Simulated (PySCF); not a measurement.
Molecule: CO, in a box.

```
C O
1.0
    10.00000    0.00000    0.00000
     0.00000   10.00000    0.00000
     0.00000    0.00000   10.00000
C O
1 1
Direct
  0.54929 0.48659 0.52812
  0.45331 0.51761 0.47868
```

Base run:

- Program: PySCF 2.14.0
- Functional: N12
- Potentials or basis: cc-pvdz (all-electron)
- k mesh: 1 × 1 × 1
- Occupations: fixed
- Spin: no spin polarisation

Its results: gap between the frontier levels 7.30 eV.

The run is repeated on the same cell with these changes: functional from N12 to SOGGA11. What comes out?

Gap between the frontier levels 7.10 eV.

Caveats: this is a molecule in a periodic box at the Γ point, so its band gap is the HOMO-LUMO gap; the basis of atomic orbitals isn't converged, which shifts pressures, moduli and gaps.

Timing: of two timed runs behind this (inputs of 2 atoms), the shorter needed 2.7 s of wall time and the longer 3 s, on 2 threads of Intel Xeon at 2.7 GHz. The hosts were shared, so the times are rough.
